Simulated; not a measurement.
Input

```yaml
crystal:
  lattice:
    - [0.0, 2.1224182117, 2.1224182117]
    - [2.1224182117, 0.0, 2.1224182117]
    - [2.1224182117, 2.1224182117, 0.0]
  atoms:
    - { symbol: Nb, position: [0.0, 0.0, 0.0] }
hamiltonian:
  xc: rpbe
  pseudopotentials:
    kind: paw
    paw:
      Nb: "pseudopotentials/Nb.paw"
basis:
  ecutwfc: 420
  fft_grid_basis: typed
kpoints:
  mp_grid: { grid: [21, 21, 21], shift: [0, 0, 0] }
magnetization:
  spin_polarized: false
scf:
  occupations: { method: fermi_dirac, width: 0.1 }
```

Output

```
Engine: dft, aarch64-unknown-linux-gnu
Pseudopotentials: kind: paw
Pseudopotential: Nb, paw, valence charge 13, recommended cutoff 420 eV (normal) 
Functional definition: RPBE
  parameter kappa = 0.804
  parameter beta = 0.06672455060314922
  exchange = rpbe_x(kappa = kappa, mu = beta*pi^2/3)
  correlation = pbe_c(beta = beta)
Crystal: 1 atoms, lattice volume = 19.122 Å³
Basis set: ecut = 420 eV, 339 PW (Γ)
Bands: 11, of which v1, the nominal top of the filled ones, is band 7 counted from 1 (6 counted from 0)
Symmetry: 48 space group operations
Space group: Fm-3m (ITA 225), of the structure as read, at distance tolerance 2.7e-5 Å
k-points: 286 of 9261
Non-local potential: Nb, projectors of the file, l = 0: 3, l = 1: 2, l = 2: 2, l = 3: 1
PAW form: soft (Blöchl's): semilocal exchange-correlation on the pseudo side does not see the compensation charge
PAW frozen core: Nb, regenerated for the run's functional, and the local potential with it (the file was generated under x = pbe(κ = 0.804, μ = 0.2195149727645171), c = pbe(β = 0.06672455060314922))
PAW one-centre angular grid: Nb, 590 points (default); XC on 64 Gauss nodes
Initial density: superposition of atomic densities (neutral atoms: chi_scale 0, normalization atom), corrected by the library's trained network
Initial wavefunctions: pseudopotential atomic-orbital guess
Functional: x = rpbe, c = pbe(β = 0.06672455060314922)
SCF iter   1: F=—  HF=-4558.892438 eV  |F-HF|=—  |Δ(HF+E_count)|=         —  Δρ=2.74e-3  dr2=4.24e-4  ethr=1.77e-3  ⟨swp⟩=5.0  Hψ=18355  notcnv=0
SCF iter   2: F=—  HF=-4558.892789 eV  |F-HF|=—  |Δ(HF+E_count)|=   3.52e-4  Δρ=1.41e-3  dr2=1.19e-4  ethr=3.26e-6  ⟨swp⟩=2.6  Hψ=7018  notcnv=0
SCF iter   3: F=—  HF=-4558.892948 eV  |F-HF|=—  |Δ(HF+E_count)|=   1.59e-4  Δρ=1.41e-4  dr2=1.87e-6  ethr=9.17e-7  ⟨swp⟩=2.1  Hψ=3995  notcnv=0
SCF iter   4: F=—  HF=-4558.892948 eV  |F-HF|=—  |Δ(HF+E_count)|=   4.52e-7  Δρ=3.63e-5  dr2=9.70e-8  ethr=1.44e-8  ⟨swp⟩=2.0  Hψ=4933  notcnv=0
iter 5 did not close the SCF: its close was put off for the readings that it lacked (scf_convergence_deferred on its scf_iter line)
SCF iter   5: F=-4558.892948 eV  HF=-4558.892948 eV  |F-HF|=6.01e-9  |Δ(HF+E_count)|=   2.47e-8  Δρ=1.54e-5  dr2=1.49e-8  ethr=7.46e-10  ⟨swp⟩=1.8  Hψ=3512  notcnv=0
SCF iter   6: F=-4558.892948 eV  HF=-4558.892948 eV  |F-HF|=9.28e-11  |Δ(HF+E_count)|=   3.46e-9  Δρ=1.72e-6  dr2=2.06e-10  ethr=1.15e-10  ⟨swp⟩=1.0  Hψ=9183  notcnv=0
SCF 1 converged in 6 iterations: F = -4558.892948 eV  dr2 = 2.06e-10
SCF converged after 6 iterations
Free energy (F): -4558.892948 eV
Harris-Foulkes:  -4558.892948 eV  (|F-HF|=9.28e-11)
Internal energy: -4558.841807 eV  (E = F + TS)
E sigma→0 (E₀):  -4558.867377 eV
Entropy (-TS):   -0.051141 eV (-51.141 meV/atom)
Fermi energy:    17.014262 eV
--- Per-component energies (eV) ---
  E_band       = -82.263283
  E_kinetic    = 393.260072
  E_local      = -727.236132  (includes V_loc(G=0)·N_el)
  E_nonlocal   = 118.605715
  E_hartree    = 225.974149
  E_xc         = -175.278983
  E_vxc        = -212.231510  (∫ρ·V_xc dr)
  E_paw        = -3079.843299  (= ΣΔE_a)
  E_vpaw       = -106.609590  (= ΣTr[D̂ρ^β])
  E_aug_tail   = 0.000008  (compensation charges beyond the density's cutoff)
  E_ewald      = -1314.237409
  E_core_change = -0.085928  (= ΣΔE_core)
  E_smearing   = -0.051141  (= −TS)
  E_closure    = 0.000000  (closes the sum)
  Σ components = -4558.892948   (vs F -4558.892948, Δ=0.00e0)
```

Cost: the run behind this took 1.8 s (wall time) on 2 threads (processor not recorded). The program was a development build.
